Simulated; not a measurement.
Input

```yaml
crystal:
  lattice:
    - [2.5851199748, 0.0, 0.0]
    - [0.0, 2.5851199748, 0.0]
    - [0.0, 0.0, 2.5851199748]
  atoms:
    - { symbol: Ir, position: [0.0, 0.0, 0.0] }
hamiltonian:
  xc: rpbe
  pseudopotentials:
    kind: paw
    paw:
      Ir: "pseudopotentials/Ir.paw"
basis:
  ecutwfc: 420
  fft_grid_basis: typed
kpoints:
  mp_grid: { grid: [14, 14, 14], shift: [0, 0, 0] }
magnetization:
  spin_polarized: false
scf:
  occupations: { method: fermi_dirac, width: 0.1 }
  lower_state_search: "off"
output:
  stress: true
  write_density: true
  write_potential: true
  elf: true
  volumetric_format: npy
```

Output

```
Engine: dft, aarch64-unknown-linux-gnu
Pseudopotentials: kind: paw
Pseudopotential: Ir, paw, valence charge 17, recommended cutoff 420 eV (normal) 
Functional definition: RPBE
  parameter kappa = 0.804
  parameter beta = 0.06672455060314922
  exchange = rpbe_x(kappa = kappa, mu = beta*pi^2/3)
  correlation = pbe_c(beta = beta)
Crystal: 1 atoms, lattice volume = 17.276 Å³
Basis set: ecut = 420 eV, 341 PW (Γ)
Bands: 13, of which v1, the nominal top of the filled ones, is band 9 counted from 1 (8 counted from 0)
Symmetry: 48 space group operations
Space group: Pm-3m (ITA 221), of the structure as read, at distance tolerance 2.6e-5 Å
k-points: 120 of 2744
Non-local potential: Ir, projectors of the file, l = 0: 3, l = 1: 2, l = 2: 2, l = 3: 1
PAW form: soft (Blöchl's): semilocal exchange-correlation on the pseudo side does not see the compensation charge
PAW frozen core: Ir, regenerated for the run's functional, and the local potential with it (the file was generated under x = pbe(κ = 0.804, μ = 0.2195149727645171), c = pbe(β = 0.06672455060314922))
PAW one-centre angular grid: Ir, 590 points (default); XC on 64 Gauss nodes
Initial density: superposition of atomic densities (neutral atoms: chi_scale 0, normalization atom), corrected by the library's trained network
Initial wavefunctions: pseudopotential atomic-orbital guess
Functional: x = rpbe, c = pbe(β = 0.06672455060314922)
SCF iter   1: F=—  HF=-11947.810803 eV  |F-HF|=—  |Δ(HF+E_count)|=         —  Δρ=3.25e-3  dr2=5.71e-4  ethr=1.77e-3  ⟨swp⟩=5.0  Hψ=8137  notcnv=0
SCF iter   2: F=—  HF=-11947.811657 eV  |F-HF|=—  |Δ(HF+E_count)|=   8.54e-4  Δρ=1.78e-3  dr2=1.81e-4  ethr=3.36e-6  ⟨swp⟩=2.0  Hψ=2928  notcnv=0
SCF iter   3: F=—  HF=-11947.812080 eV  |F-HF|=—  |Δ(HF+E_count)|=   4.23e-4  Δρ=2.49e-4  dr2=7.97e-6  ethr=1.07e-6  ⟨swp⟩=2.1  Hψ=1948  notcnv=0
SCF iter   4: F=—  HF=-11947.812081 eV  |F-HF|=—  |Δ(HF+E_count)|=   5.47e-7  Δρ=8.64e-5  dr2=1.03e-6  ethr=4.69e-8  ⟨swp⟩=2.2  Hψ=2214  notcnv=0
iter 5 did not close the SCF: its close was put off for the readings that it lacked (scf_convergence_deferred on its scf_iter line)
SCF iter   5: F=-11947.812080 eV  HF=-11947.812080 eV  |F-HF|=3.71e-9  |Δ(HF+E_count)|=   1.04e-7  Δρ=1.87e-5  dr2=3.13e-8  ethr=6.06e-9  ⟨swp⟩=2.5  Hψ=2287  notcnv=0
SCF iter   6: F=-11947.812080 eV  HF=-11947.812080 eV  |F-HF|=3.27e-11  |Δ(HF+E_count)|=   7.12e-9  Δρ=2.63e-6  dr2=4.97e-10  ethr=1.84e-10  ⟨swp⟩=5.4  Hψ=7891  notcnv=0
SCF 1 converged in 6 iterations: F = -11947.812080 eV  dr2 = 4.97e-10
SCF converged after 6 iterations
Free energy (F): -11947.812080 eV
Harris-Foulkes:  -11947.812080 eV  (|F-HF|=3.27e-11)
Internal energy: -11947.763413 eV  (E = F + TS)
E sigma→0 (E₀):  -11947.787747 eV
Entropy (-TS):   -0.048667 eV (-48.667 meV/atom)
Fermi energy:    19.934471 eV
--- Per-component energies (eV) ---
  E_band       = -167.743378
  E_kinetic    = 621.203204
  E_local      = -1377.067224  (includes V_loc(G=0)·N_el)
  E_nonlocal   = 73.573941
  E_hartree    = 522.063074
  E_xc         = -266.721153
  E_vxc        = -297.937105  (∫ρ·V_xc dr)
  E_paw        = -9237.058757  (= ΣΔE_a)
  E_vpaw       = -231.643148  (= ΣTr[D̂ρ^β])
  E_aug_tail   = 0.000075  (compensation charges beyond the density's cutoff)
  E_ewald      = -2283.725051
  E_core_change = -0.031522  (= ΣΔE_core)
  E_smearing   = -0.048667  (= −TS)
  E_closure    = -0.000000  (closes the sum)
  Σ components = -11947.812080   (vs F -11947.812080, Δ=0.00e0)
--- Stress (GPa, compression-positive) ---
       -0.451223       0.000000       0.000000
        0.000000      -0.451223       0.000000
       -0.000000       0.000000      -0.451223
  P = ⅓ Tr σ = -0.4512 GPa (-4.512 kbar)
--- Band table (eV; the first three rows and the last of 120) ---
  k-point 0: bands = ["-72.1848", "-28.7540", "-28.7540", "-28.7540", "11.0055", "14.1365", "14.1365", "21.1674", "21.1674", "21.1674", "35.1616", "35.1616", "35.1616"]
  k-point 1: bands = ["-72.1827", "-28.7892", "-28.7511", "-28.7511", "11.1607", "14.1684", "14.2847", "20.9996", "20.9996", "21.1802", "34.1878", "35.4509", "35.4509"]
  k-point 2: bands = ["-72.1768", "-28.8870", "-28.7430", "-28.7430", "11.5869", "14.2592", "14.7395", "20.5578", "20.5578", "21.2162", "32.2659", "36.2437", "36.2437"]
  k-point 119: bands = ["-72.0581", "-29.2852", "-29.2852", "-29.2852", "14.9361", "14.9361", "14.9361", "23.3491", "23.3491", "29.0989", "30.4661", "30.4661", "30.4661"]
```

The RPBE equation of state behind this took 1.1 s of wall time on 2 threads (processor not recorded). The program was a development build.
